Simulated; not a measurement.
## Ba₄LiB₃N₆, relaxation

The input file (plane waves):

```yaml
crystal:
  lattice:
    - [-3.901717, 3.901717, 3.901717]
    - [3.901717, -3.901717, 3.901717]
    - [3.901717, 3.901717, -3.901717]
  atoms:
    - { symbol: B, position: [0.0, 0.5, 0.5] }
    - { symbol: B, position: [0.5, 0.0, 0.5] }
    - { symbol: B, position: [0.5, 0.5, 0.0] }
    - { symbol: "N", position: [0.0, 0.3179, 0.3179] }
    - { symbol: "N", position: [0.3179, 0.0, 0.3179] }
    - { symbol: "N", position: [0.0, 0.6821, 0.6821] }
    - { symbol: "N", position: [0.6821, 0.0, 0.6821] }
    - { symbol: "N", position: [0.3179, 0.3179, 0.0] }
    - { symbol: "N", position: [0.6821, 0.6821, 0.0] }
    - { symbol: Li, position: [0.0, 0.0, 0.0] }
    - { symbol: Ba, position: [0.5, 0.5, 0.5] }
    - { symbol: Ba, position: [0.5, 0.0, 0.0] }
    - { symbol: Ba, position: [0.0, 0.0, 0.5] }
    - { symbol: Ba, position: [0.0, 0.5, 0.0] }
  symmetry: { tolerance: 0.0003 }
kpoints:
  mp_grid: { grid: [5, 5, 5], shift: [0, 0, 0] }
magnetization:
  spin_polarized: false
scf:
  occupations: { method: gaussian, width: 0.069 }
  lower_state_search: "off"
hamiltonian:
  pseudopotentials: { kind: paw }
  xc: r2scan
basis:
  ecutwfc: 500
  fft_grid_basis: typed
relax:
  max_steps: 80
  cell: { p_target: 0.0 }
  f_tol: 0.03
output:
  forces: true
  stress: true
  eigenvalues: true
  bader: true
  populations: true
  elf: true
  write_potential: true
  volumetric_format: npy
  dos:
    e_range: [-12, 8]
    de: 0.05
    projected: { site_lists: { B: [B], Ba: [Ba], Li: [Li], "N": ["N"] } }
checkpoint:
  read: saved_state
```

Launch command:

```bash
dft run input.yaml --threads 2 --pin off --max-ram 3584MiB --backend cpu --events-out ev --progress --plain --runs-dir out
```

Origin of the cell: a known structure type with other elements, at an estimated volume, so it need not be a known compound.

The saved state is a converged single point of the same cell.

Steps («new basis» is an SCF on plane waves selected anew at the same cell):

```
step  ΔF (meV/atom)  max force component (eV/Å)  P (GPa)  volume (Å³)  SCF iterations   step was
   1            0.0                       3.371    -3.23       237.59               4   accepted
   2          -20.5                       0.234    -6.02       269.55               7   accepted
   3          -58.3                       0.175    -0.95       245.06               6   accepted
   4          -58.8                       0.029     0.18       241.95               5   accepted
   5          -58.8                       0.000     0.00       242.47               5   accepted
   6          -58.9                       0.000     0.00       242.47               6  new basis
```

Step 1, with forces in eV/Å:

```xyz
14
Lattice="-3.902 3.902 3.902 3.902 -3.902 3.902 3.902 3.902 -3.902" Properties=species:S:1:pos:R:3:forces:R:3 pbc="T T T" step=1
B     3.902    0.000    0.000    0.000    0.000    0.000
B     0.000    3.902    0.000    0.000    0.000    0.000
B     0.000    0.000    3.902    0.000    0.000    0.000
N     2.481    0.000    0.000    3.371    0.000    0.000
N     0.000    2.481    0.000    0.000    3.371    0.000
N     5.323    0.000    0.000   -3.371    0.000    0.000
N     0.000    5.323    0.000    0.000   -3.371    0.000
N     0.000    0.000    2.481    0.000    0.000    3.371
N     0.000    0.000    5.323    0.000    0.000   -3.371
Li    0.000    0.000    0.000    0.000    0.000    0.000
Ba    1.951    1.951    1.951    0.000    0.000    0.000
Ba   -1.951    1.951    1.951    0.000    0.000    0.000
Ba    1.951    1.951   -1.951    0.000    0.000    0.000
Ba    1.951   -1.951    1.951    0.000    0.000    0.000
```

Step 2, with forces in eV/Å:

```xyz
14
Lattice="-4.069 4.069 4.069 4.069 -4.069 4.069 4.069 4.069 -4.069" Properties=species:S:1:pos:R:3:forces:R:3 pbc="T T T" step=2
B     4.069    0.000    0.000    0.000    0.000    0.000
B     0.000    4.069    0.000    0.000    0.000    0.000
B     0.000    0.000    4.069    0.000    0.000    0.000
N     2.706    0.000    0.000    0.234    0.000    0.000
N     0.000    2.706    0.000    0.000    0.234    0.000
N     5.433    0.000    0.000   -0.234    0.000    0.000
N     0.000    5.433    0.000    0.000   -0.234    0.000
N     0.000    0.000    2.706    0.000    0.000    0.234
N     0.000    0.000    5.433    0.000    0.000   -0.234
Li    0.000    0.000    0.000    0.000    0.000    0.000
Ba    2.035    2.035    2.035    0.000    0.000    0.000
Ba   -2.035    2.035    2.035    0.000    0.000    0.000
Ba    2.035    2.035   -2.035    0.000    0.000    0.000
Ba    2.035   -2.035    2.035    0.000    0.000    0.000
```

Step 3, with forces in eV/Å:

```xyz
14
Lattice="-3.942 3.942 3.942 3.942 -3.942 3.942 3.942 3.942 -3.942" Properties=species:S:1:pos:R:3:forces:R:3 pbc="T T T" step=3
B     3.942    0.000    0.000    0.000    0.000    0.000
B     0.000    3.942    0.000    0.000    0.000    0.000
B     0.000    0.000    3.942    0.000    0.000    0.000
N     2.589    0.000    0.000    0.175    0.000    0.000
N     0.000    2.589    0.000    0.000    0.175    0.000
N     5.295    0.000    0.000   -0.175    0.000    0.000
N     0.000    5.295    0.000    0.000   -0.175    0.000
N     0.000    0.000    2.589    0.000    0.000    0.175
N     0.000    0.000    5.295    0.000    0.000   -0.175
Li    0.000    0.000    0.000    0.000    0.000    0.000
Ba    1.971    1.971    1.971    0.000    0.000    0.000
Ba   -1.971    1.971    1.971    0.000    0.000    0.000
Ba    1.971    1.971   -1.971    0.000    0.000    0.000
Ba    1.971   -1.971    1.971    0.000    0.000    0.000
```

Step 4, with forces in eV/Å:

```xyz
14
Lattice="-3.925 3.925 3.925 3.925 -3.925 3.925 3.925 3.925 -3.925" Properties=species:S:1:pos:R:3:forces:R:3 pbc="T T T" step=4
B     3.925    0.000    0.000    0.000    0.000    0.000
B     0.000    3.925    0.000    0.000    0.000    0.000
B     0.000    0.000    3.925    0.000    0.000    0.000
N     2.577    0.000    0.000   -0.029    0.000    0.000
N     0.000    2.577    0.000    0.000   -0.029    0.000
N     5.274    0.000    0.000    0.029    0.000    0.000
N     0.000    5.274    0.000    0.000    0.029    0.000
N     0.000    0.000    2.577    0.000    0.000   -0.029
N     0.000    0.000    5.274    0.000    0.000    0.029
Li    0.000    0.000    0.000    0.000    0.000    0.000
Ba    1.963    1.963    1.963    0.000    0.000    0.000
Ba   -1.963    1.963    1.963    0.000    0.000    0.000
Ba    1.963    1.963   -1.963    0.000    0.000    0.000
Ba    1.963   -1.963    1.963    0.000    0.000    0.000
```

Step 6, with forces in eV/Å:

```xyz
14
Lattice="-3.928 3.928 3.928 3.928 -3.928 3.928 3.928 3.928 -3.928" Properties=species:S:1:pos:R:3:forces:R:3 pbc="T T T" step=6
B     3.928    0.000    0.000    0.000    0.000    0.000
B     0.000    3.928    0.000    0.000    0.000    0.000
B     0.000    0.000    3.928    0.000    0.000    0.000
N     2.579    0.000    0.000    0.000    0.000    0.000
N     0.000    2.579    0.000    0.000    0.000    0.000
N     5.277    0.000    0.000    0.000    0.000    0.000
N     0.000    5.277    0.000    0.000    0.000    0.000
N     0.000    0.000    2.579    0.000    0.000    0.000
N     0.000    0.000    5.277    0.000    0.000    0.000
Li    0.000    0.000    0.000    0.000    0.000    0.000
Ba    1.964    1.964    1.964    0.000    0.000    0.000
Ba   -1.964    1.964    1.964    0.000    0.000    0.000
Ba    1.964    1.964   -1.964    0.000    0.000    0.000
Ba    1.964   -1.964    1.964    0.000    0.000    0.000
```

| Quantity | Value |
| --- | --- |
| Free energy lowered by | 58.9 meV/atom |
| Volume change | 2.05 % |
| Final pressure | 0.00 GPa |
| Relaxation steps listed | 6 |
| Formation energy (elements under the same functional, gases as molecules, uncorrected) | -1.174 eV/atom |
| Gap on the mesh | 2.72 eV |

Caveats: the relaxation held the start's symmetry, so the end may be a saddle point.

The run took 2.6 min on 2 threads of Arm Neoverse V1, on a shared host, peak memory 1.2 GiB, from a saved density.
